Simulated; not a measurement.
Theory: DFT PBE, scalar-relativistic, plane waves, PAW. All cells share a 420 eV cutoff and Γ-centred k meshes spaced at most about 0.3 Å⁻¹ (about 0.25 or finer for metals, 2π included). No spin polarisation.

Each guess is relaxed in cell and atoms at zero pressure, on a coarse mesh first where it starts far from rest and then on a converged one. The steps can't lower the symmetry of the start, but it can rise. Energies are static (0 K, no zero-point motion).

Two unrelaxed guesses for Ta₂AlC₂N:

Guess 1.

Space group P4/mmm (No. 123). a = 3.880 Å, b = 3.880 Å, c = 4.980 Å, α = 90.00°, β = 90.00°, γ = 90.00°
| atom | site | symmetry | x | y | z |
| --- | --- | --- | --- | --- | --- |
| Ta | 2h | 4mm | 0.5000 | 0.5000 | 0.2788 |
| Al | 1b | 4/mmm | 0.0000 | 0.0000 | 0.5000 |
| C | 2f | mmm. | 0.0000 | 0.5000 | 0.0000 |
| N | 1a | 4/mmm | 0.0000 | 0.0000 | 0.0000 |

Guess 2.

Space group Pmmm (No. 47). a = 3.461 Å, b = 3.840 Å, c = 6.608 Å, α = 90.00°, β = 90.00°, γ = 90.00°
```csv
atom,site,symmetry,x,y,z
Ta,2q,mm2,0.0000,0.0000,0.7471
Al,1f,mmm,0.5000,0.5000,0.0000
C,1d,mmm,0.5000,0.0000,0.5000
C,1e,mmm,0.0000,0.5000,0.0000
N,1h,mmm,0.5000,0.5000,0.5000
```

**Question.** Which guess leads to the lower structure, and by how much?

**Answer.** Guess 2 ends lower, by 275 meV/atom. Guess 1: P4/mmm at 12.5 Å³/atom → P4/mmm at 12.5 Å³/atom; Guess 2: Pmmm at 14.6 Å³/atom → Pmmm at 11.9 Å³/atom. Counting C or N atoms around Al and Ta (for each partner element, those within 1.25 times its shortest distance or 1.15 times the sum of covalent radii, where it is the nearest in units of that sum or under 1.3; a plus sign parts groups by distance over the sum of covalent radii; the shortest distance is added where it exceeds 1.18 times the sum of covalent radii), the end of guess 1 has Ta 4+4, Al 2 from 3.1 Å and the end of guess 2 has Ta 4+4, Al 2. End of guess 1. Conventional cell: a = 3.483 Å, c = 6.202 Å. Around Ta lie 4 C at 2.23 Å, 1 Ta at 2.78 Å, 4 N at 2.83 Å and 4 Al at 3.00 Å; around Al lie 8 Ta at 3.00 Å and 2 N at 3.10 Å; C is surrounded by 2 N at 1.74 Å and 4 Ta at 2.23 Å; around N lie 4 C at 1.74 Å, 8 Ta at 2.83 Å and 2 Al at 3.10 Å. End of guess 2. Conventional cell: a = 3.206 Å, b = 3.652 Å, c = 6.078 Å. Ta has 4 C at 2.26–2.33 Å, 4 N at 2.83 Å, 4 Al at 2.90 Å and 1 Ta at 2.90 Å; Al has 2 C at 1.83 Å and 8 Ta at 2.90 Å; around C on its first site lie 2 N at 1.60 Å and 4 Ta at 2.33 Å; N has 2 C at 1.60 Å; 1 more site not described.

Ends held by symmetry can be saddle points. Neither end is the lowest form computed: that has space group I4/mmm (No. 139) and lies 0.88 eV/atom below the better end. Even the lowest of the cells shown lies +0.87 eV/atom against the elements. Spin–orbit coupling, which can matter for Ta, is left out. Some structure types and database cells were kept out of the candidates from the start, so a known form may be missing.
